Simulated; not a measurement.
Course of a relaxation: CsMgAuC6N6

The guess for CsMgAuC6N6 was made by a generator: cyanide-bridged rock-salt net of two metals, 1 guest cations a cell (F-43m, No. 216). Its size is a rough estimate.

```
CELL_PARAMETERS angstrom
0.00000 5.16200 5.16200
5.16200 0.00000 5.16200
5.16200 5.16200 0.00000
ATOMIC_POSITIONS crystal
Cs 0.75000 0.75000 0.75000
Mg 0.50000 0.50000 0.50000
C 0.81432 0.18568 0.18568
C 0.18568 0.18568 0.81432
C 0.81432 0.18568 0.81432
C 0.18568 0.81432 0.81432
C 0.81432 0.81432 0.18568
C 0.18568 0.81432 0.18568
Au 0.00000 0.00000 0.00000
N 0.70099 0.29901 0.29901
N 0.29901 0.29901 0.70099
N 0.70099 0.29901 0.70099
N 0.29901 0.70099 0.70099
N 0.70099 0.70099 0.29901
N 0.29901 0.70099 0.29901
```

Theory: DFT PBE, scalar-relativistic, plane waves, PAW. Cutoff 420 eV, Gaussian smearing, Γ-centred meshes. Cell and atoms relax first on a coarse mesh and then on a converged one. In between, the cell is made exact in the group found at 0.06 Å. The steps can't lower the symmetry of their start. Collinear spin is switched on along the way, since trial moments persisted in a coarse test.

Steps on the 4×4×4 mesh (15 atoms, 10 steps). The free energy counts from the last step; the plane-wave basis is renewed at times, which shifts energy and pressure.

```
step  ΔF (meV/atom)  V (Å³/atom)  P (GPa)  largest force component (eV/Å)
   1          350.2        18.34    16.92                           6.587
   2           34.2        21.16     3.01                           0.942
   3           21.9        21.99     0.99                           0.215
   4           20.8        22.35     0.05                           0.056
   5           20.8        22.37     0.01                           0.009
   6            1.9        22.37     1.04                           0.010
   7            0.9        22.81     0.19                           0.061
   8            1.3        22.95     0.36                           0.379
   9            0.9        22.88     0.10                           0.032
  10            0.0        22.88     0.10                           0.033
```

The relaxed structure, after a last relaxation on the converged mesh:

```cif
data_structure
_symmetry_space_group_name_H-M 'F-43m'
_symmetry_Int_Tables_number 216
_cell_length_a 11.1266
_cell_length_b 11.1266
_cell_length_c 11.1266
_cell_angle_alpha 90.000
_cell_angle_beta 90.000
_cell_angle_gamma 90.000
_cell_volume 1377.47
loop_
_atom_site_label
_atom_site_type_symbol
_atom_site_symmetry_multiplicity
_atom_site_Wyckoff_symbol
_atom_site_fract_x
_atom_site_fract_y
_atom_site_fract_z
_atom_site_occupancy
Cs1 Cs 4 c 0.25000 0.25000 0.25000 1
Mg1 Mg 4 b 0.50000 0.00000 0.00000 1
C1 C 24 f 0.19997 0.00000 0.00000 1
Au1 Au 4 a 0.00000 0.00000 0.00000 1
N1 N 24 f 0.30475 0.00000 0.00000 1
```

The symmetry stays F-43m (No. 216). The volume per atom grows by 25.2 %, from 18.3 to 23.0 Å³. The shortest distance stays 1.17 Å (C–N). The energy falls by about 0.35 eV/atom (the start's value is from the coarse mesh). The end is written in a standard setting, so origin, axes and order of atoms can differ from the start's. Around Cs lie 12 C at 3.97 Å and 12 N at 3.98 Å; around Mg lie 6 N at 2.17 Å; C has 1 N at 1.17 Å, 1 Au at 2.22 Å, 4 C at 3.15 Å, 1 Mg at 3.34 Å, 2 Cs at 3.97 Å, 4 N at 3.98 Å and 4 N at 4.06 Å; Au has 6 C at 2.22 Å; around N lie 1 C at 1.17 Å, 1 Mg at 2.17 Å, 4 N at 3.07 Å, 1 Au at 3.39 Å, 2 Cs at 3.98 Å, 4 C at 3.98 Å and 4 C at 4.06 Å.

For CsMgAuC6N6, the volume per atom is 22.96 Å³. The density is 2.46 g/cm³ and the energy over the elements is +0.251 eV/atom. The gap on the 6×6×6 mesh of the 15-atom cell is 0.60 eV. The net moment per atom is 0.13 μB. The moment by site is Au 0.8 μB.

The zero of energy is the elements' standard structures at the same level (N₂ as a molecule); no fitted shifts are applied.

The last run used collinear spin and Gaussian smearing of 0.02 eV. These runs have no spin–orbit coupling, which can matter for Au. Kohn–Sham gaps at this level usually fall short of measured ones. The reference form of C is held partly by dispersion forces, which this level lacks. The magnetic state reached may not be the lowest. Symmetry constrained the relaxation, so the result can be a saddle point. In all, the 3 runs took 5.4 min on 1 thread of Intel(R) Xeon(R) Platinum 8488C (Sapphire Rapids) (shared host). Site moments count only spheres around the atoms; the net moment includes the space between them.
